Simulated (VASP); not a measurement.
# A VASP 6.6.1 single-point calculation on RbCl

INCAR

```
ENCUT = 520
SIGMA = 0.02
MAGMOM = 0.5 0.5
NBANDS = 15
ISMEAR = -1
PREC = Accurate
IBRION = -1
ISPIN = 2
GGA = PE
ISIF = 2
LWAVE = .FALSE.
NSW = 0
EDIFF = 1E-7
NELM = 97
LASPH = .TRUE.
LCHARG = .FALSE.
LREAL = .FALSE.
```

KPOINTS

```
KPOINTS created by Atomic Simulation Environment
0
Gamma
6 6 6
0 0 0
```

POSCAR

```
Rb Cl
 1.0000000000000000
     0.0000000000000000    3.3719290749000002    3.2911695633000000
     3.3719290749000002    0.0000000000000000    3.2911695633000000
     3.3719290749000002    3.3719290749000002    0.0000000000000000
 Rb  Cl
   1   1
Cartesian
  0.0000000000000000  0.0000000000000000  0.0000000000000000
  3.3719290748999997  3.3719290748999997  3.2911695633000000
```

The recommended PBE PAW datasets give the neutral cell 16 valence electrons.

Command

```
mpirun -np 1 vasp_std
```

Predict the outcome of this run.

It converged. Results: pressure 0.1 GPa; magnetic moment of the cell 0.00 μB.

OSZICAR

```
N       E                     dE             d eps       ncg     rms          rms(c)
DAV:   1     0.843895964637E+02    0.84390E+02   -0.65698E+03  1800   0.883E+02
DAV:   2    -0.100061107500E+01   -0.85390E+02   -0.77954E+02  2581   0.171E+02
DAV:   3    -0.679331276720E+01   -0.57927E+01   -0.57639E+01  2384   0.456E+01
DAV:   4    -0.695154739766E+01   -0.15823E+00   -0.15819E+00  2738   0.720E+00
DAV:   5    -0.695256374584E+01   -0.10163E-02   -0.10163E-02  2447   0.583E-01    0.381E+00
DAV:   6    -0.667504861927E+01    0.27752E+00   -0.54578E-01  2276   0.360E+00    0.237E+00
DAV:   7    -0.665277696609E+01    0.22272E-01   -0.12691E-01  2171   0.186E+00    0.158E+00
DAV:   8    -0.666481495433E+01   -0.12038E-01   -0.20739E-02  2010   0.930E-01    0.769E-01
DAV:   9    -0.667157494430E+01   -0.67600E-02   -0.56781E-03  2143   0.544E-01    0.306E-01
DAV:  10    -0.667245036416E+01   -0.87542E-03   -0.52231E-04  2157   0.179E-01    0.129E-01
DAV:  11    -0.667308929826E+01   -0.63893E-03   -0.42107E-04  1912   0.133E-01    0.603E-02
DAV:  12    -0.667322559005E+01   -0.13629E-03   -0.11778E-04  1919   0.769E-02    0.151E-02
DAV:  13    -0.667323050552E+01   -0.49155E-05   -0.79104E-06  2430   0.216E-02    0.441E-03
DAV:  14    -0.667323416327E+01   -0.36578E-05   -0.28202E-06  1934   0.130E-02    0.291E-03
DAV:  15    -0.667323526022E+01   -0.10969E-05   -0.12133E-06  1940   0.767E-03    0.113E-03
DAV:  16    -0.667323543615E+01   -0.17593E-06   -0.14737E-07  2096   0.274E-03    0.104E-03
DAV:  17    -0.667323544396E+01   -0.78089E-08   -0.22742E-08  1565   0.112E-03
   1 F= -.66732354E+01 E0= -.66732354E+01  d E =-.137882E-12  mag=     0.0000
```

On sound settings PBE gives a gap of 4.83 eV on its mesh and a pressure of 0.1 GPa for the intended cell.

Timing: the VASP run behind this (2 atoms in its input) took 59 s of wall time on one MPI rank of Intel Xeon Platinum 8488C. The host was shared, so the time is rough.
